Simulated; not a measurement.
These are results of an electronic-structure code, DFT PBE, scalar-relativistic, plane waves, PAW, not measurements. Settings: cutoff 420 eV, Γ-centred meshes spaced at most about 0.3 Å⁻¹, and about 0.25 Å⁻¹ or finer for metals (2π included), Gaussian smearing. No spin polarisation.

These are static total energies at zero pressure.

Compare these two cells of SnBi₂O₂, each relaxed at this level.

A.

```
Sn Bi O
1.0
    -1.91762    1.91762    7.38268
     1.91762   -1.91762    7.38268
     1.91762    1.91762   -7.38268
Sn Bi O
1 2 2
Direct
  0.66470 0.66470 0.00000
  0.33494 0.33494 0.00000
  0.00541 0.00541 0.00000
  0.74747 0.24747 0.50000
  0.24747 0.74747 0.50000
```

B.

```
Sn Bi O
1.0
     3.35252    0.00000    0.00000
    -1.67626    2.90337    0.00000
     0.00000    0.00000   11.36546
Sn Bi O
1 2 2
Direct
  0.00000 0.00000 0.00000
  0.33333 0.66667 0.37642
  0.66667 0.33333 0.62358
  0.66667 0.33333 0.08675
  0.33333 0.66667 0.91325
```

**Question.** Which is lower in energy, and by how much?

**Answer.** B is lower, by 32 meV/atom. A has space group I4mm (No. 107), 21.7 Å³/atom and no gap on its mesh; B has space group P-3m1 (No. 164), 22.1 Å³/atom and no gap. Counting O atoms around Bi and Sn (those within 1.25 times the shortest such distance or 1.15 times the sum of covalent radii, 1.27 where that leaves under three; the shortest distance is added where it exceeds 1.18 times the sum of covalent radii; a slash parts the counts of unlike sites), A has Sn 4, Bi 4/8 from 4.1 Å and B has Sn 6, Bi 3 from 3.8 Å. In A, Sn is surrounded by 4 O at 2.27 Å and 8 Bi at 3.59–3.70 Å; Bi on its first site has 4 O at 2.31 Å, 4 Sn at 3.70 Å and 8 Bi at 3.70–3.84 Å; around O lie 2 Sn at 2.27 Å, 2 Bi at 2.31 Å, 4 O at 2.71 Å, 4 O at 3.84 Å, 2 Bi at 4.06 Å and 2 Bi at 4.26 Å; 1 more site not described. In B, Sn is surrounded by 6 O at 2.17 Å; Bi has 9 Bi at 3.35–3.41 Å and 3 O at 3.82 Å; O is surrounded by 3 Sn at 2.17 Å, 3 O at 2.76 Å, 6 O at 3.35 Å and 3 Bi at 3.82 Å. Both come from invented guesses.

No dispersion correction is applied, so the spacing and binding between layers, chains or molecules are poorly described (P-3m1), and this can change margins and order among such cells. Spin–orbit coupling, which can matter for Bi, is left out. Cells relaxed within their symmetry can be saddle points.
